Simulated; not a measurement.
**Is this Zn₃SO₂ structure a true minimum?**

The structure comes from a generated guess, relaxed at this level; another structure or a mixture of phases may lie lower.

Level of theory: DFT PBE, scalar-relativistic, plane waves, PAW. Settings: cutoff 420 eV, Γ-centred mesh 12×12×6 on the computed 6-atom cell, Gaussian smearing of 0.10 eV; no spin polarisation.

The cell below (6 atoms, space group P3m1 (No. 156)) is relaxed within its symmetry.

```
CELL_PARAMETERS angstrom
3.46028 0.00000 0.00000
-1.73014 2.99669 0.00000
0.00000 0.00000 8.51126
ATOMIC_POSITIONS crystal
Zn 0.00000 0.00000 0.71978
Zn 0.33333 0.66667 0.41705
Zn 0.66667 0.33333 0.11745
S 0.00000 0.00000 0.99429
O 0.33333 0.66667 0.65117
O 0.66667 0.33333 0.35025
```

For the test a repeat of it with 12 atoms (edges 3.46, 3.46, 17.02 Å) was strained at random (σ = 1.5 % a component), the atoms were moved at random (σ = 0.15 Å), and all was relaxed again on a coarse 6×6×2 mesh (in the run’s order of axes) with 0.20 eV smearing, with no symmetry imposed.

**Question.** What happens?

**Answer.** It returns, within 1 meV/atom of the unmoved cell on that mesh and with the same symmetry when read at 0.1 Å (P1 at 0.01 Å, so small strains and shifts remain). No instability shows in this cell; modes of other wave vectors, which need another repeat, aren't tested.

Wall time of the runs, where recorded: PBE single point (12 atoms), 24 s; PBE cell relaxation (2 runs, 6 to 12 atoms), 3.2 to 6.7 min each. They ran on one thread of AMD EPYC (Zen 3). Launch command: `dft run input.yaml --threads 1 --pin off --max-ram 2560MiB --backend cpu --events-out ev --progress --plain --runs-dir out`. Each time covers all that its run computed. The hosts were shared, and the program was a development build.
